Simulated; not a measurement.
# K on Au(111): change of the work function

Wanted: Δφ(θ) for K/Au(111), starting from the fcc site.

Main program and level: unnamed code; plane-wave DFT, PBE, built-in PAW.

This is a report of a sequence of runs, with most program output left out.

### Step 1. Set-up

The cell holds 4 atoms: 4 Au. Its edges and angles: a = 2.885 Å, b = 2.885 Å, c = 25.067 Å, α = 90.0°, β = 90.0°, γ = 60.0°. Vacuum lies along c.

### Step 2. The clean slab

The bare slab comes first, as the zero from which every change is counted. The two lowest layers are held at bulk places and the upper ones relax. The dipole correction removes the false field that a one-sided slab makes across the periodic vacuum, so each face gets a flat vacuum level of its own.

File input.yaml:

```yaml
crystal:
  lattice:
    - [2.8849956672, 0.0, 0.0]
    - [1.4424978336, 2.4984795376, 0.0]
    - [0.0, 0.0, 25.0667672949]
  atoms:
    - { symbol: Au, position: [0.0, 0.0, 0.3590411118] }
    - { symbol: Au, position: [0.3333333333, 0.3333333333, 0.4530137039] }
    - { symbol: Au, position: [0.6666666667, 0.6666666667, 0.5469862961] }
    - { symbol: Au, position: [0.0, 0.0, 0.6409588882] }
kpoints:
  mp_grid: { grid: [12, 12, 1] }
hamiltonian:
  xc: pbe
scf:
  occupations: { method: fermi_dirac, width: 0.1 }
  convergence: { dr2_threshold: 1.0e-08 }
efield:
  axis: 3
  dipole_correction: true
  ramp_position: 0.97
  ramp_width: 0.06
relax:
  f_tol: 0.02
  max_steps: 60
  constraints: [{ sites: [0, 1] }]
output:
  write_potential: true
  write_density: true
  volumetric_format: npy
```

Run with:

```
$ dft run input.yaml --threads 4 --pin off --max-ram 12288MiB --backend cpu --events-out ev --progress --plain --runs-dir out
```

Wall time 11 s (4 threads of Arm Neoverse V2, shared host); peak memory 0.51 GiB; 43 s of CPU time.

Step by step:

| step | energy less that of the first step (eV) | largest force component (eV/Å) |
| --- | --- | --- |
| 1 | 0.0000 | 0.4529 |
| 2 | -0.0379 | 0.1601 |
| 3 | -0.0404 | 0.0334 |
| 4 | -0.0405 | 0.0003 |

The run keeps the 6 symmetry operations that it works with, so distortions that break them were not tested.

The atoms that moved most (Å):

| atom | dx | dy | dz | length |
| --- | --- | --- | --- | --- |
| Au4 | 0.000 | 0.000 | 0.225 | 0.225 |
| Au3 | 0.000 | 0.000 | 0.081 | 0.081 |

Final coordinates:

```xyz
4
Lattice="2.8850 0.0000 0.0000 1.4425 2.4985 0.0000 0.0000 0.0000 25.0668" Properties=species:S:1:pos:R:3
Au    0.0000    0.0000    9.0000
Au    1.4425    0.8328   11.3556
Au    2.8850    1.6657   13.7926
Au    0.0000    0.0000   16.2921
```

Numbers from this step:

- energy at zero smearing: -52596.6482 eV
- work function, upper face: 5.161 eV
- work function, lower face: 5.089 eV
- dipole along the normal: -0.002857 e·Å
- step between the vacuum levels: 0.07172 eV

Running mean over 2.356 Å of the planar mean; the ramp of the sawtooth is left out. The electron's electrostatic potential energy less the Fermi level by z:

| z (Å) | electron's electrostatic potential energy less the Fermi level (eV) |
| --- | --- |
| 3.5 | 5.09 |
| 4.0 | 5.09 |
| 4.5 | 5.09 |
| 5.0 | 5.09 |
| 5.5 | 5.07 |
| 6.0 | 5.03 |
| 6.5 | 4.84 |
| 7.0 | 4.02 |
| 7.5 | 1.06 |
| 8.0 | -3.47 |
| 8.5 | -7.10 |
| 9.0 | -8.30 |
| 9.5 | -8.57 |
| 10.0 | -8.66 |
| 10.5 | -8.70 |
| 11.0 | -8.73 |
| 11.5 | -8.66 |
| 12.0 | -8.28 |
| 12.5 | -8.00 |
| 13.0 | -8.13 |
| 13.5 | -8.52 |
| 14.0 | -8.47 |
| 14.5 | -7.78 |
| 15.0 | -7.31 |
| 15.5 | -7.54 |
| 16.0 | -8.13 |
| 16.5 | -7.87 |
| 17.0 | -5.77 |
| 17.5 | -1.46 |
| 18.0 | 2.69 |
| 18.5 | 4.60 |
| 19.0 | 5.02 |
| 19.5 | 5.13 |
| 20.0 | 5.15 |
| 20.5 | 5.16 |
| 21.0 | 5.16 |
| 21.5 | 5.16 |
| 22.0 | 5.16 |

The relaxation took 4 steps and lowered the energy by 0.040 eV; the largest force on the free atoms ends at 3.3e-4 eV/Å.

The work function of the upper face is 5.16 eV.

### Step 3. Adsorbate added, k-mesh 4×4×1, coverage 0.111 ML

System of this step: KAu36 (K/Au(111)). The cell holds 37 atoms: 36 Au and 1 K. Its edges and angles: a = 8.655 Å, b = 8.655 Å, c = 28.438 Å, α = 90.0°, β = 90.0°, γ = 60.0°. Vacuum lies along c.

The clean slab as it ended is repeated in the plane and the adsorbate is set on one face; the cell's size fixes the coverage, and the k-mesh shrinks with it to keep the sampling density about even. Adsorbate and upper layers relax, since the dipole depends on the height.

File input.yaml:

```yaml
crystal:
  lattice:
    - [8.6549870016, 0.0, 0.0]
    - [4.3274935008, 7.4954386128, 0.0]
    - [0.0, 0.0, 28.4378230675]
  atoms:
    - { symbol: Au, position: [0.0, 0.0, 0.3164799211] }
    - { symbol: Au, position: [0.1111111111, 0.1111111111, 0.3993128824] }
    - { symbol: Au, position: [0.2222222222, 0.2222222222, 0.4850088081] }
    - { symbol: Au, position: [0.0, 0.0, 0.57290213] }
    - { symbol: Au, position: [0.0, 0.3333333333, 0.3164799211] }
    - { symbol: Au, position: [0.1111111111, 0.4444444444, 0.3993128824] }
    - { symbol: Au, position: [0.2222222222, 0.5555555556, 0.4850088081] }
    - { symbol: Au, position: [0.0, 0.3333333333, 0.57290213] }
[... 25 atom lines left out ...]
    - { symbol: Au, position: [0.7777777778, 0.7777777778, 0.3993128824] }
    - { symbol: Au, position: [0.8888888889, 0.8888888889, 0.4850088081] }
    - { symbol: Au, position: [0.6666666667, 0.6666666667, 0.57290213] }
    - { symbol: K, position: [0.1111111111, 0.1111111111, 0.6835200789] }
kpoints:
  mp_grid: { grid: [4, 4, 1] }
hamiltonian:
  xc: pbe
scf:
  occupations: { method: fermi_dirac, width: 0.1 }
  convergence: { dr2_threshold: 1.0e-08 }
efield:
  axis: 3
  dipole_correction: true
  ramp_position: 0.97
  ramp_width: 0.06
relax:
  f_tol: 0.02
  max_steps: 60
  constraints:
    - { sites: [0, 1, 4, 5, 8, 9, 12, 13, 16, 17, 20, 21, 24, 25, 28, 29, 32, 33] }
output:
  bader: true
  write_potential: true
  write_density: true
  volumetric_format: npy
```

Elapsed: 11 min, on 4 threads; peak memory 8.4 GiB.

Step by step:

| step | energy less that of the first step (eV) | largest force component (eV/Å) |
| --- | --- | --- |
| 1 | 0.0000 | 0.7104 |
| 2 | -0.0955 | 0.5465 |
| 3 | -0.1676 | 0.0938 |
| 4 | -0.1707 | 0.0473 |
| 5 | -0.1717 | 0.0040 |

The run keeps the 6 symmetry operations that it works with, so distortions that break them were not tested.

The atoms that moved most (Å):

| atom | dx | dy | dz | length |
| --- | --- | --- | --- | --- |
| K37 | 0.000 | 0.000 | -0.394 | 0.394 |
| Au24 | 0.000 | 0.000 | 0.070 | 0.070 |
| Au20 | 0.000 | 0.000 | 0.070 | 0.070 |
| Au32 | 0.000 | 0.000 | 0.070 | 0.070 |
| Au36 | -0.001 | -0.001 | 0.053 | 0.053 |
| Au12 | 0.001 | -0.001 | 0.053 | 0.053 |
| Au28 | 0.000 | 0.001 | 0.053 | 0.053 |
| Au4 | -0.016 | -0.010 | -0.016 | 0.025 |

Final coordinates:

```xyz
37
Lattice="8.6550 0.0000 0.0000 4.3275 7.4954 0.0000 0.0000 0.0000 28.4378" Properties=species:S:1:pos:R:3
Au    0.0000    0.0000    9.0000
Au    1.4425    0.8328   11.3556
Au    2.8894    1.6682   13.7856
Au   -0.0165   -0.0095   16.2764
Au    1.4425    2.4985    9.0000
Au    2.8850    3.3313   11.3556
Au    4.3301    4.1626   13.8149
Au    1.4425    2.5175   16.2764
Au    2.8850    4.9970    9.0000
Au    4.3275    5.8298   11.3556
Au    5.7700    6.6575   13.7856
Au    2.8861    4.9963   16.3455
Au    2.8850    0.0000    9.0000
Au    4.3275    0.8328   11.3556
Au    5.7700    1.6687   13.8149
Au    2.9015   -0.0095   16.2764
Au    4.3275    2.4985    9.0000
Au    5.7700    3.3313   11.3556
Au    7.2099    4.1626   13.8149
Au    4.3273    2.4984   16.3619
Au    5.7700    4.9970    9.0000
Au    7.2125    5.8298   11.3556
Au    8.6597    6.6599   13.7917
Au    5.7700    4.9972   16.3619
Au    5.7700    0.0000    9.0000
Au    7.2125    0.8328   11.3556
Au    8.6505    1.6682   13.7856
Au    5.7700    0.0013   16.3455
Au    7.2125    2.4985    9.0000
Au    8.6550    3.3313   11.3556
Au   10.0975    4.1696   13.7917
Au    7.2127    2.4984   16.3619
Au    8.6550    4.9970    9.0000
Au   10.0975    5.8298   11.3556
Au   11.5353    6.6599   13.7917
Au    8.6539    4.9963   16.3455
K     1.4425    0.8328   19.0442
```

This step gave:

```
energy at zero smearing        : -474909.0349 eV
work function, upper face      : 2.187 eV
work function, lower face      : 5.098 eV
dipole along the normal        : 1.044 e·Å
step between the vacuum levels : -2.911 eV
```

Running mean over 2.356 Å of the planar mean; the ramp of the sawtooth is left out. The electron's electrostatic potential energy less the Fermi level by z:

| z (Å) | electron's electrostatic potential energy less the Fermi level (eV) |
| --- | --- |
| 4 | 5.10 |
| 5 | 5.09 |
| 6 | 5.04 |
| 7 | 4.03 |
| 8 | -3.46 |
| 9 | -8.28 |
| 10 | -8.64 |
| 11 | -8.72 |
| 12 | -8.24 |
| 13 | -8.07 |
| 14 | -8.42 |
| 15 | -7.04 |
| 16 | -8.08 |
| 17 | -6.27 |
| 18 | 0.899 |
| 19 | 2.08 |
| 20 | 1.81 |
| 21 | 2.15 |
| 22 | 2.18 |
| 23 | 2.19 |
| 24 | 2.19 |
| 25 | 2.19 |

The relaxation took 5 steps and lowered the energy by 0.17 eV; the largest force on the free atoms ends at 0.0040 eV/Å.

The covered face has 2.19 eV, -2.97 eV against the clean one; the bare back face has moved by +0.01 eV, a measure of how thin the slab is.

### Step 4. Adsorbate added, k-mesh 6×6×1, coverage 0.25 ML

System of this step: KAu16 (K/Au(111)). The cell holds 17 atoms: 16 Au and 1 K. Cell: a = 5.770 Å, b = 5.770 Å, c = 28.438 Å, α = 90.0°, β = 90.0°, γ = 60.0°. Vacuum lies along c.

Another coverage, to see how the dipoles act on each other as their distance changes.

File input.yaml:

```yaml
crystal:
  lattice:
    - [5.7699913344, 0.0, 0.0]
    - [2.8849956672, 4.9969590752, 0.0]
    - [0.0, 0.0, 28.4378230675]
  atoms:
    - { symbol: Au, position: [0.0, 0.0, 0.3164799211] }
    - { symbol: Au, position: [0.1666666667, 0.1666666667, 0.3993128824] }
    - { symbol: Au, position: [0.3333333333, 0.3333333333, 0.4850088081] }
    - { symbol: Au, position: [0.0, 0.0, 0.57290213] }
    - { symbol: Au, position: [0.0, 0.5, 0.3164799211] }
    - { symbol: Au, position: [0.1666666667, 0.6666666667, 0.3993128824] }
    - { symbol: Au, position: [0.3333333333, 0.8333333333, 0.4850088081] }
    - { symbol: Au, position: [0.0, 0.5, 0.57290213] }
    - { symbol: Au, position: [0.5, 0.0, 0.3164799211] }
    - { symbol: Au, position: [0.6666666667, 0.1666666667, 0.3993128824] }
    - { symbol: Au, position: [0.8333333333, 0.3333333333, 0.4850088081] }
    - { symbol: Au, position: [0.5, 0.0, 0.57290213] }
    - { symbol: Au, position: [0.5, 0.5, 0.3164799211] }
    - { symbol: Au, position: [0.6666666667, 0.6666666667, 0.3993128824] }
    - { symbol: Au, position: [0.8333333333, 0.8333333333, 0.4850088081] }
    - { symbol: Au, position: [0.5, 0.5, 0.57290213] }
    - { symbol: K, position: [0.1666666667, 0.1666666667, 0.6835200789] }
kpoints:
  mp_grid: { grid: [6, 6, 1] }
hamiltonian:
  xc: pbe
scf:
  occupations: { method: fermi_dirac, width: 0.1 }
  convergence: { dr2_threshold: 1.0e-08 }
efield:
  axis: 3
  dipole_correction: true
  ramp_position: 0.97
  ramp_width: 0.06
relax:
  f_tol: 0.02
  max_steps: 60
  constraints: [{ sites: [0, 1, 4, 5, 8, 9, 12, 13] }]
output:
  bader: true
  dos: { projected: true, e_range: [-8, 4] }
  write_potential: true
  write_density: true
  volumetric_format: npy
  elf: true
```

The job ended after 3.2 min (4 threads; peak memory 3.5 GiB).

Relaxation path:

| step | energy less that of the first step (eV) | largest force component (eV/Å) |
| --- | --- | --- |
| 1 | 0.0000 | 0.5443 |
| 2 | -0.0643 | 0.4916 |
| 3 | -0.1410 | 0.1515 |
| 4 | -0.1498 | 0.1141 |
| 5 | -0.1526 | 0.0123 |

Forces are held to the 6 operations that the run works with; a distortion that breaks them can't arise in this run.

The atoms that moved most (Å):

| atom | dx | dy | dz | length |
| --- | --- | --- | --- | --- |
| K17 | 0.000 | 0.000 | -0.359 | 0.359 |
| Au16 | 0.000 | 0.000 | 0.211 | 0.211 |
| Au4 | -0.011 | -0.006 | 0.033 | 0.035 |
| Au8 | 0.000 | 0.013 | 0.033 | 0.035 |
| Au12 | 0.011 | -0.006 | 0.033 | 0.035 |
| Au11 | -0.004 | 0.003 | 0.023 | 0.024 |
| Au3 | 0.004 | 0.003 | 0.023 | 0.024 |
| Au7 | 0.000 | -0.005 | 0.023 | 0.024 |

The relaxed structure:

```cif
data_structure
_symmetry_space_group_name_H-M 'P 1'
_symmetry_Int_Tables_number 1
_cell_length_a 5.7700
_cell_length_b 5.7700
_cell_length_c 28.4378
_cell_angle_alpha 90.000
_cell_angle_beta 90.000
_cell_angle_gamma 60.000
_cell_volume 819.93
loop_
_atom_site_label
_atom_site_type_symbol
_atom_site_fract_x
_atom_site_fract_y
_atom_site_fract_z
_atom_site_occupancy
Au1 Au 0.00000 0.00000 0.31648 1
Au2 Au 0.16667 0.16667 0.39931 1
Au3 Au 0.33385 0.33385 0.48583 1
Au4 Au 0.99874 0.99874 0.57405 1
Au5 Au 0.00000 0.50000 0.31648 1
Au6 Au 0.16667 0.66667 0.39931 1
Au7 Au 0.33385 0.83230 0.48583 1
Au8 Au 0.99874 0.50252 0.57405 1
Au9 Au 0.50000 0.00000 0.31648 1
Au10 Au 0.66667 0.16667 0.39931 1
Au11 Au 0.83230 0.33385 0.48583 1
Au12 Au 0.50252 0.99874 0.57405 1
Au13 Au 0.50000 0.50000 0.31648 1
Au14 Au 0.66667 0.66667 0.39931 1
Au15 Au 0.83333 0.83333 0.48459 1
Au16 Au 0.50000 0.50000 0.58034 1
K17 K 0.16667 0.16667 0.67089 1
```

Numbers from this step:

```
energy at zero smearing        : -211925.4272 eV
work function, upper face      : 1.717 eV
work function, lower face      : 5.158 eV
dipole along the normal        : 0.5484 e·Å
step between the vacuum levels : -3.442 eV
```

Running mean over 2.356 Å of the planar mean; the ramp of the sawtooth is left out. Table of electron's electrostatic potential energy less the Fermi level by z:

| z (Å) | electron's electrostatic potential energy less the Fermi level (eV) |
| --- | --- |
| 3.5 | 5.16 |
| 4.0 | 5.16 |
| 4.5 | 5.16 |
| 5.0 | 5.15 |
| 5.5 | 5.14 |
| 6.0 | 5.09 |
| 6.5 | 4.91 |
| 7.0 | 4.08 |
| 7.5 | 1.12 |
| 8.0 | -3.41 |
| 8.5 | -7.01 |
| 9.0 | -8.24 |
| 9.5 | -8.51 |
| 10.0 | -8.61 |
| 10.5 | -8.66 |
| 11.0 | -8.69 |
| 11.5 | -8.61 |
| 12.0 | -8.16 |
| 12.5 | -7.82 |
| 13.0 | -7.96 |
| 13.5 | -8.41 |
| 14.0 | -8.37 |
| 14.5 | -7.51 |
| 15.0 | -6.77 |
| 15.5 | -7.04 |
| 16.0 | -7.99 |
| 16.5 | -8.10 |
| 17.0 | -6.70 |
| 17.5 | -3.52 |
| 18.0 | -0.644 |
| 18.5 | 0.234 |
| 19.0 | -0.144 |
| 19.5 | -0.451 |
| 20.0 | -0.188 |
| 20.5 | 0.538 |
| 21.0 | 1.13 |
| 21.5 | 1.38 |
| 22.0 | 1.52 |
| 22.5 | 1.60 |
| 23.0 | 1.65 |
| 23.5 | 1.68 |
| 24.0 | 1.70 |
| 24.5 | 1.71 |
| 25.0 | 1.71 |

The density of states has structure finer than the step of the table below, so its rows give means over 0.5 eV, whole bins alone (the curve runs from -8 to 1.98 eV). Peaks (eV: height): -4.69: 56.5, -4.54: 60.4, -4.15: 69.2, -4.03: 65.2, -3.55: 53.9, -2.95: 68.2, -2.26: 64.2.

The density of states by energy, zero at the Fermi level; means over each step:

| energy (eV) | density of states (states/eV a cell) |
| --- | --- |
| -7.5 | 2.67 |
| -7.0 | 5.27 |
| -6.5 | 14.1 |
| -6.0 | 29.2 |
| -5.5 | 23.7 |
| -5.0 | 28.7 |
| -4.5 | 36.9 |
| -4.0 | 43.9 |
| -3.5 | 35.5 |
| -3.0 | 40.0 |
| -2.5 | 37.1 |
| -2.0 | 35.2 |
| -1.5 | 8.10 |
| -1.0 | 6.27 |
| -0.5 | 3.26 |
| 0.0 | 8.49 |
| 0.5 | 6.10 |
| 1.0 | 4.39 |
| 1.5 | 8.12 |

Projected DOS per atom over height of the atomic layer and energy from the Fermi level. Layers: Au4 Au4 Au4 Au4 K from below.

Ten even steps from '0' (0.01 states/eV) to '9' (3.29 states/eV), each cell a mean:
```
00001
00001
00002
00001
11111
00000
10010
11100
56530
77670
85690
64680
74470
98790
57760
44650
34440
57540
24310
12100
00000
00000
```
Columns: height of the atomic layer (Å) from 9 to 19.1 (not evenly spaced); rows upwards: energy from the Fermi level (eV) from -7.96 to 1.95.

Valence density in the ca plane at fractional y = 0.167, with atoms of Au and K within 0.2 Å of it. It is the smooth field of the valence electrons, not physical close to the nuclei.

Ten steps, logarithmic in the rise over the least value, from '0' (0 e/Å³) to '9' (13 e/Å³), each cell a mean:
```
22222221234543223454311001100000000000000000
22222221234553223454311000000000000000000000
22345532223432112343210000000000000000000000
22578863222221111222110000000000000000000000
23689974211211111121110000000000000000000000
23689974212221111222110000000000000000000000
22467753223332112333210000000000000000000000
22234322234543223454310000000000000000000000
32122221235553223555321000000000000000000000
22234322234543223444311112220000000000000000
22467753223332112232211245542000000000000000
23689974212221111222111367764100000000000000
23689974211211111121111367764100000000000000
22578863222221111222111256653100000000000000
22345532223432112343211124431000000000000000
```
Columns run along c (16.0 Å, from fractional 0.34 to 0.91 of the cell), rows up along a (5.8 Å). Atoms in or near the plane, at fractional coordinates: Au at (0.40, 0.17), Au at (0.40, 0.67), K at (0.67, 0.17).

Electrostatic potential energy in the ca plane at fractional y = 0.167, with atoms of Au and K within 0.2 Å of it. With pseudopotentials it is smooth inside the atoms' cores, unlike the true potential.

Ten even steps from '0' (-42 eV) to '9' (9 eV), each cell a mean:
```
89998899985458998546899998889999999999999999
89998899985458998546899999999999999999999999
99864579987778999778999999999999999999999999
98510037999899999999999999999999999999999999
98300016999999999999999999999999999999999999
98400017999999999999999999999999999999999999
99731258998889999888999999999999999999999999
89987789986568998656899999999999999999999999
89999999985458998545899999999999999999999999
89987789986568998767899988788999999999999999
99731258998889999888999863358899999999999999
98400017999999999999999730026899999999999999
98300016999999999999999620016899999999999999
98510037999999999999999741137899999999999999
99864579997778999778999876678999999999999999
```
Columns run along c (16.0 Å, from fractional 0.34 to 0.91 of the cell; values clipped at the 3rd and 97th percentile), rows up along a (5.8 Å). Atoms in or near the plane, at fractional coordinates: Au at (0.40, 0.17), Au at (0.40, 0.67), K at (0.67, 0.17).

ELF in the ca plane at fractional y = 0.167, with atoms of Au and K within 0.2 Å of it. It is the smooth field of the valence electrons, not physical close to the nuclei.

Ten even steps from '0' (0.00) to '9' (0.86), each cell a mean:
```
22222221234443223444331013431000012221100000
22222221234443223444332100000000122211000000
22244432223332112333222100000001122111000000
22466653222222112222221110000011122111000000
22568753222221111222221100000011221110000000
22467753222221111222221110000011222110000000
22355542222322112232222100000001122111000000
22233322223432223343332100000000122211000000
22122221234443223444332001110000012211000000
22233322223432222343331036763000012221100000
22355542222322112222220389997300012221100000
22467753222221111222210699899510002221100000
22568763222221111222210798799510002221100000
22466653222222112222210599998400012221100000
22244432223332112333320169985100012221100000
```
Columns run along c (16.0 Å, from fractional 0.34 to 0.91 of the cell), rows up along a (5.8 Å). Atoms in or near the plane, at fractional coordinates: Au at (0.40, 0.17), Au at (0.40, 0.67), K at (0.67, 0.17).

The relaxation took 5 steps and lowered the energy by 0.15 eV; the largest force on the free atoms ends at 0.012 eV/Å.

By hand: a sheet of dipoles makes a step −p/(ε₀A) in the electron's potential. With e/ε₀ = 180.95 V·Å, p = 0.5484 e·Å and A = 28.83 Å², that is −180.95 × (0.5484) / 28.83 = -3.442 eV, and the two vacuum levels of the run differ by -3.442 eV.

The covered face has 1.72 eV, -3.44 eV against the clean one; the bare back face has moved by +0.07 eV, a measure of how thin the slab is.

### Step 5. Work function against coverage

This step: plane-wave DFT, PBE, built-in PAW; work function against coverage.

The runs are now put side by side.

Numbers from this step:

```yaml
work_function_of_the_clean_face: 5.161 eV
largest_change_of_the_work_function: -3.445 eV
```

Table of work function of the covered face by coverage:

| coverage (adsorbates/nm²) | work function of the covered face (eV) |
| --- | --- |
| 0.00 | 5.16 |
| 1.54 | 2.19 |
| 3.47 | 1.72 |

The dipole per adsorbate comes from the change of the cell's dipole. Coverage, by row:

| coverage (1/nm²) | coverage (ML) | work function (eV) | change (eV) | dipole per adsorbate, positive end outwards (debye) | mean height of the added atoms over the highest substrate atom (Å) |
| --- | --- | --- | --- | --- | --- |
| 1.541 | 0.1111 | 2.187 | -2.974 | 5.137 | 2.682 |
| 3.468 | 0.25 | 1.716 | -3.445 | 2.689 | 2.575 |

[end of part 1 of 2]

[Logs are printed without paths, hosts, clocks, repeated set-up lines and the standing remarks that a program may print on its own settings, such as how far it seeks lower states.]

[Hosts, paths, dates, database ids (printed as entryN), source tags and the programs' standing remarks are cut or masked in the printed files.]

[Maps of the electrostatic potential energy from the program leave out the sawtooth potential of an applied field or a dipole correction, so their vacuum need not be flat; planar profiles and work functions include it.]

[The density of states shown here was stored with 400 of the rows of the run's finer table, so its peaks can read low, often by over a quarter, or be missed, and its means over a window can be off by a tenth or more.]
